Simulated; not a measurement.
**Pressure against volume in Si₂Ge₃**

The structure comes from a proposed guess, relaxed at this level; another structure or a mixture of phases may lie lower.

Computed with DFT PBE, scalar-relativistic, plane waves, PAW. Cutoff 420 eV, Γ-centred 12×12×12 mesh (10-atom cell), Gaussian smearing of 0.01 eV, no spin polarisation.

```xyz
10
Lattice="-1.9904 1.9919 14.1005 1.9904 -1.9919 14.1005 1.9904 1.9919 -14.1005" Properties=species:S:1:pos:R:3 pbc="T T T"
Si    1.9904    0.9959   -2.0029
Si    0.0000    2.9878    0.6697
Si    0.0000    0.9959   16.1034
Si    1.9904   -0.9959   13.4309
Ge    1.9904    0.9959    9.2393
Ge    1.9904   -0.9959    7.7808
Ge    0.0000    0.9959   10.7037
Ge    1.9904    0.9959    3.3969
Ge    0.0000    0.9959    4.8612
Ge    0.0000    2.9878    6.3197
```

The cell was set to several volumes, with shape and atoms relaxed at each where symmetry leaves them free. Pressure is positive in compression, and energies count from the lowest row.

| row | V (Å³/atom) | P (GPa) | ΔE (meV/atom) | gap on mesh (eV) |
| --- | --- | --- | --- | --- |
| 1 | 19.679 | 12.18 | 90.7 | 0.06 |
| 2 | 20.349 | 8.33 | 48.0 | 0.13 |
| 3 | 21.020 | ? | ? | ? |
| 4 | 21.691 | 2.33 | 4.8 | 0.24 |
| 5 | 22.362 | 0.01 | 0.0 | 0.29 |
| 6 | 23.033 | -1.94 | 4.2 | 0.34 |
| 7 | 23.704 | -3.59 | 15.8 | 0.30 |
| 8 | 24.598 | -5.37 | 41.1 | 0.01 |

Question: Find B = −V·ΔP/ΔV from rows 4 and 6 and from rows 1 and 2, and from the two its slope B′ and its value B0 at zero pressure.

Answer: Rows 4 and 6 give −(21.691 + 23.033)/2 × (-1.94 − (2.33))/(23.033 − 21.691) = 71.2 GPa at a mean pressure of 0.20 GPa. Rows 1 and 2 give −(19.679 + 20.349)/2 × (8.33 − (12.18))/(20.349 − 19.679) = 115.0 GPa at a mean pressure of 10.25 GPa. So B′ = (115.0 − 71.2)/(10.25 − (0.20)) = 4.36 and B0 = 71.2 − 4.36 × (0.20) = 70.3 GPa. A third-order Birch–Murnaghan fit to all the energies gives B0 = 70.7 GPa and B′ = 4.6.

Question: Estimate the pressure and energy of row 3.

Answer: From row 5, V0 = 22.362 × (1 + (0.01)/70.3) = 22.365 Å³/atom. Murnaghan's form P = (B0/B′)·[(V0/V)^B′ − 1] gives (70.3/4.36) × [(22.365/21.020)^4.36 − 1] = 5.01 GPa; the computed pressure is 5.08 GPa, so the estimate is off by -0.07 GPa. The work of compression from row 4, with the mean of the two pressures, gives ΔE = 4.8 + (5.01 + 2.33)/2 × (21.691 − 21.020)/160.2 × 1000 = 20.2 meV/atom (1 eV/Å³ = 160.2 GPa); the computed value is 20.1 meV/atom. Its gap on the mesh is 0.19 eV.

Kohn–Sham gaps at this level usually fall short of measured ones. Small gaps are read on the mesh alone, and bands can cross between its points. All volumes keep the k mesh of the relaxed cell. A later test with randomly moved atoms came back to the same energy, though modes that don't fit the test's cell weren't probed.

Wall times with 10 atoms in the input, where recorded: PBE cell relaxation (2 runs), 67 s to 6.7 min each; PBE fixed-volume relaxation (7 runs), 3.3 to 7.4 min each. They ran on one thread of Intel Xeon 6975P-C (Granite Rapids). Launch command: `dft run input.yaml --threads 1 --pin off --max-ram 2560MiB --backend cpu --events-out ev --progress --plain --runs-dir out`. This isn't a like-for-like benchmark. The hosts were shared with other jobs. The program was a development build.
